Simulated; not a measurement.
Level of theory: DFT PBE, scalar-relativistic, plane waves, PAW. All cells share a 420 eV cutoff and Γ-centred k meshes spaced at most about 0.3 Å⁻¹ (2π included). No spin polarisation in the final relaxations.

These are static total energies at zero pressure.

Two forms of AlB3As4 were relaxed alike.

1.

```
CELL_PARAMETERS angstrom
-2.53247 2.53247 5.02789
2.53247 -2.53247 5.02789
2.53247 2.53247 -5.02789
ATOMIC_POSITIONS crystal
Al 0.50000 0.50000 0.00000
B 0.75000 0.25000 0.50000
B 0.25000 0.75000 0.50000
B 0.00000 0.00000 0.00000
As 0.90815 0.35880 0.00000
As 0.64120 0.64120 0.54935
As 0.35880 0.90815 0.00000
As 0.09185 0.09185 0.45065
```

2.

```
CELL_PARAMETERS angstrom
3.52943 0.00000 0.00000
0.00000 3.52943 0.00000
0.00000 0.00000 10.31182
ATOMIC_POSITIONS crystal
Al 0.00000 0.00000 0.50000
B 0.00000 0.00000 0.00000
B 0.50000 0.50000 0.22914
B 0.50000 0.50000 0.77086
As 0.50000 0.00000 0.11455
As 0.00000 0.50000 0.34259
As 0.50000 0.00000 0.65741
As 0.00000 0.50000 0.88545
```

Task: Which form is favoured at zero pressure, and by what margin per atom?

Result: Cell 2 is lower, by 14 meV/atom. Cell 1 has Al and B ordered on zinc blende sites, space group I-42m (No. 121), 16.1 Å³/atom and a gap of 0.87 eV on its mesh; cell 2 has Al and B ordered on zinc blende sites, space group P-4m2 (No. 115), 16.1 Å³/atom and a gap of 0.60 eV. Counting As atoms around Al and B (those within 1.25 times the shortest such distance or 1.15 times the sum of covalent radii), cell 1 and cell 2 both have Al 4, B 4. Both come from invented guesses.

Kohn–Sham gaps at this level usually fall short of measured ones. Cells relaxed within their symmetry can be saddle points.

Time and hardware: of two of the runs behind this (PBE cell relaxation; inputs of 8 atoms), the shorter took 44 s of wall time and the longer 50 s, on one thread of AMD EPYC 9R45 (Zen 5). Launch command: `dft run input.yaml --threads 1 --pin off --max-ram 2560MiB --backend cpu --events-out ev --progress --plain --runs-dir out`. The hosts were shared, and the program was a development build.
